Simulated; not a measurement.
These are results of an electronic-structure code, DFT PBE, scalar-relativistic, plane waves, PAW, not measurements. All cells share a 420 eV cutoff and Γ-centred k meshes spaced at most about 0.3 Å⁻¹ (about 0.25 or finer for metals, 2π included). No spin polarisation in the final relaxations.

These are static total energies at zero pressure.

Two forms of LaO6 were relaxed alike.

A. Space group Im-3m (No. 229), cubic, a = 6.526 Å. La has 6 O at 1.76 Å; O is surrounded by 1 La at 1.76 Å.

B. Space group Pm-3m (No. 221), cubic, a = 4.693 Å. La has 24 O at 3.38 Å; around O lie 1 O at 1.32 Å, 4 O at 2.39 Å, 9 O at 3.37–3.45 Å and 4 La at 3.38 Å.

Question: Which is lower in energy, and by how much?

Answer: B is lower, by 0.75 eV/atom. A has space group Im-3m (No. 229), 19.8 Å³/atom and no gap on its mesh; B has space group Pm-3m (No. 221), 14.8 Å³/atom and no gap. Counting O atoms around La (those within 1.25 times the shortest such distance or 1.15 times the sum of covalent radii; the shortest distance is added where it is long for a bond), A has La 6 and B has La 24 from 3.4 Å. B holds O–O pairs (shortest 1.32 Å, as in superoxide); in A the shortest O–O distance is 2.49 Å. Both come from invented guesses.

Weakly bound directions are ill-defined at this level, which has no dispersion term (Im-3m), and this can change margins and order among such cells. In Im-3m, Pm-3m an odd number of electrons in the primitive cell allows no gap without spin; a larger cell or a magnetic state could open one. A magnetic state wasn't ruled out in cells without spin, among them Im-3m, Pm-3m. Cells relaxed within their symmetry can be saddle points.

Run times: of two of the runs behind this (PBE cell relaxation; inputs of 7 atoms), the shorter needed 19 s of wall time and the longer 35 s, on one thread of Arm Neoverse V1. Launch command: `dft run input.yaml --threads 1 --pin off --max-ram 2048MiB --backend cpu --events-out ev --progress --plain --runs-dir out`. The hosts were shared with other jobs. The program was a development build.
